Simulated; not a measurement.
The calculation used DFT PBE, scalar-relativistic, plane waves, PAW. All cells share a 420 eV cutoff and Γ-centred k meshes spaced about 0.3 Å⁻¹ or finer (0.25 for metals, 2π included). No spin polarisation.

These are static total energies at zero pressure.

Two forms of Ga5SiTe2 were relaxed alike.

A.

Space group P-42m (No. 111). a = 6.006 Å, b = 6.006 Å, c = 6.097 Å, α = 90.00°, β = 90.00°, γ = 90.00°
```
atom  site  symmetry       x       y       z
  Ga    4n       ..m  0.7521  0.2479  0.7912
  Ga    1d      -42m  0.5000  0.5000  0.0000
  Si    1a      -42m  0.0000  0.0000  0.0000
  Te    2f      222. 0.5000  0.0000  0.5000
```

B.

Space group I4/mcm (No. 140). a = 11.487 Å, b = 11.487 Å, c = 5.668 Å, α = 90.00°, β = 90.00°, γ = 90.00°
| atom | site | symmetry | x | y | z |
| --- | --- | --- | --- | --- | --- |
| Ga | 16k | m.. | 0.6970 | 0.5714 | 0.0000 |
| Ga | 4b | -42m | 0.0000 | 0.5000 | 0.2500 |
| Si | 4a | 422 | 0.0000 | 0.0000 | 0.7500 |
| Te | 8h | m.2m | 0.8341 | 0.3341 | 0.0000 |

**Question.** Which would you expect to be lower, and how large is the difference?

**Answer.** A is lower, by 152 meV/atom. A has space group P-42m (No. 111), 27.5 Å³/atom and no gap on its mesh; B has space group I4/mcm (No. 140), 23.4 Å³/atom and no gap. Counting Si or Te atoms around Ga (for each partner element, those within 1.25 times its shortest distance or 1.15 times the sum of covalent radii, where it is the nearest in units of that sum or under 1.3; the shortest distance is added where it exceeds 1.18 times the sum of covalent radii; a slash parts the counts of unlike sites), A has Ga 3/8 from 4.3 Å and B has Ga 4/6. The lower one is the more open, so pressure narrows the difference. In A, Ga on a site of symmetry m is surrounded by 1 Si at 2.46 Å, 1 Ga at 2.49 Å and 2 Te at 2.77 Å; around Si lie 4 Ga at 2.46 Å; Te is surrounded by 4 Ga at 2.77 Å; 1 more site not described. In B, around Ga on a site of symmetry m lie 2 Si at 2.79 Å, 2 Te at 3.04–3.15 Å, 6 Ga at 3.27–3.49 Å and 2 Te at 3.42 Å; around Si lie 8 Ga at 2.79 Å and 2 Si at 2.83 Å; around Te lie 6 Ga at 3.04–3.15 Å and 4 Ga at 3.42 Å; 1 more site not described. Both come from trial cells of a structure search.

These runs have no spin–orbit coupling, which can matter for Te. In P-42m an odd number of electrons in the primitive cell allows no gap without spin; a larger cell or a magnetic state could open one. With atoms moved at random, A came back. B had no clear such test and can be a saddle point.

Wall times, where recorded: PBE cell relaxation (2 runs, 8 to 16 atoms), 2.7 to 5.1 min each on one thread; PBE phonon run, 6 min on 3 threads. They ran on Intel Xeon 6975P-C (Granite Rapids). Launch command of the longest: `dft run input.yaml --threads 3 --pin off --max-ram 7680MiB --backend cpu --events-out ev --progress --plain --runs-dir out`. Each time covers all that its run computed. The hosts were shared, so the times are rough. The program was a development build.
